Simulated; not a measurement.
# TiB2 from its elements: all-electron against pseudopotential results

```yaml
crystal:
  lattice:
    - [3.02507, 0.00000, 0.00000]
    - [-1.51253, 2.61978, 0.00000]
    - [0.00000, 0.00000, 3.22170]
  atoms:
    - { symbol: Ti, position: [0.00000, 0.00000, 0.00000] }
    - { symbol: B, position: [0.33333, 0.66667, 0.50000] }
    - { symbol: B, position: [0.66667, 0.33333, 0.50000] }
```

The cell comes from a relaxation on PAW files under the same functional, begun from a database entry that needn't be the ground state.

All numbers are r²SCAN results (scalar-relativistic) from the program, with a Γ-centred 14×14×11 k mesh, Fermi–Dirac smearing of 0.05 eV, no spin polarisation. Methods: LAPW: all electrons, basis error target 0.5 meV/atom; PAW: frozen-core files, cutoff 500 eV; crystal datasets: all electrons, by PAW datasets that the program makes for each cell.

The elements are taken as B alpha-B12, Ti hcp, each relaxed on PAW files under the same functional and computed by the same method as the compound; zero-point and thermal terms are left out.

The PAW files were made under PBE.

Task: Give the formation energy by each method, with the residual pressure at this cell and the LAPW gap.

Result: 

```json
{"method": "LAPW", "ΔE(formation) (eV/atom)": "-1.121", "P at this cell (GPa)": "-0.04", "gap (eV)": "0.00"}
{"method": "PAW", "ΔE(formation) (eV/atom)": "-1.121", "P at this cell (GPa)": "0.00", "gap (eV)": "–"}
{"method": "crystal datasets", "ΔE(formation) (eV/atom)": "-1.121", "P at this cell (GPa)": "-0.03", "gap (eV)": "–"}
```

Task: Give the LAPW value for one formula unit in kJ/mol.

Result: -1.121 eV/atom × 3 atoms × 96.485 kJ/(mol·eV) = -324.5 kJ/mol, at zero temperature and without zero-point motion.

Time and hardware: 3 timed runs behind this (inputs of 3 atoms) needed 4.7 to 22 s of wall time each, on one thread of Intel Xeon 6975P-C (Granite Rapids). Launch command: `dft run input.yaml --threads 1 --pin off --max-ram 3072MiB --backend cpu --events-out ev --progress --plain --runs-dir out`. The hosts were shared with other jobs. The program was a development build.
